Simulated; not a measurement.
## TaTe: convergence with k mesh

Input of the first run (k mesh 2 × 2 × 2); the others differ in this setting and in those tied to it:

input.yaml

```yaml
crystal:
  lattice:
    - [3.61694559, 0.0, 0.0]
    - [0.0, 3.61694559, 0.0]
    - [0.0, 0.0, 3.61694559]
  atoms:
    - { symbol: Ta, position: [-0.005598, 0.003217, -0.0009] }
    - { symbol: Te, position: [0.508129, 0.507752, 0.499835] }
hamiltonian:
  xc: pbe
  pseudopotentials: { kind: paw, source: jth }
kpoints:
  mp_grid: { grid: [2, 2, 2] }
scf:
  occupations: { method: fermi_dirac, width: 0.05 }
output:
  forces: true
  stress: true
  eigenvalues: true
```

Potentials or basis: JTH PAW.

Command:

```bash
$ dft run input.yaml --threads 2 --pin off --max-ram 5632MiB --backend cpu --events-out ev --progress --plain --runs-dir out
```

The cell isn't the ideal one: atoms moved at random, drawn with an rms of 0.05 Å.

The cell was built by a generator and needn't be a form met in nature.

Hardware: 2 threads of Arm Neoverse V1 (shared host).

```tsv
k mesh	energy less the tightest run, at zero smearing (meV/atom)	pressure (GPa)	largest force (eV/Å)	SCF cycles	CPU time (s)	peak memory (GiB)
2 × 2 × 2	383.20	-15.47	1.262	8	2.4	0.35
3 × 3 × 3	172.74	-15.12	0.059	7	5	0.4
4 × 4 × 4	-37.00	-16.01	0.040	7	11	0.49
5 × 5 × 5	-13.26	-15.82	0.042	7	21	0.57
7 × 7 × 7	-1.27	-15.85	0.038	7	56	0.92
8 × 8 × 8	8.41	-15.66	0.018	7	84	1.2
10 × 10 × 10	-1.27	-15.68	0.027	7	170	2
12 × 12 × 12	0.00	-15.70	0.029	7	290	3.1
```

Against the tightest run, the pressure stays within 0.1 GPa from 8 × 8 × 8 on; the largest force stays within 0.005 eV/Å from 10 × 10 × 10 on. Not settled before the last step: the energy (to 1 meV/atom). Meshes of other sizes hit other points, so gaps and Fermi surfaces needn't settle smoothly. The tightest run that finished is the yardstick and may itself not be fully converged.

Spin-orbit coupling is left out, which matters for the levels of Ta, Te.
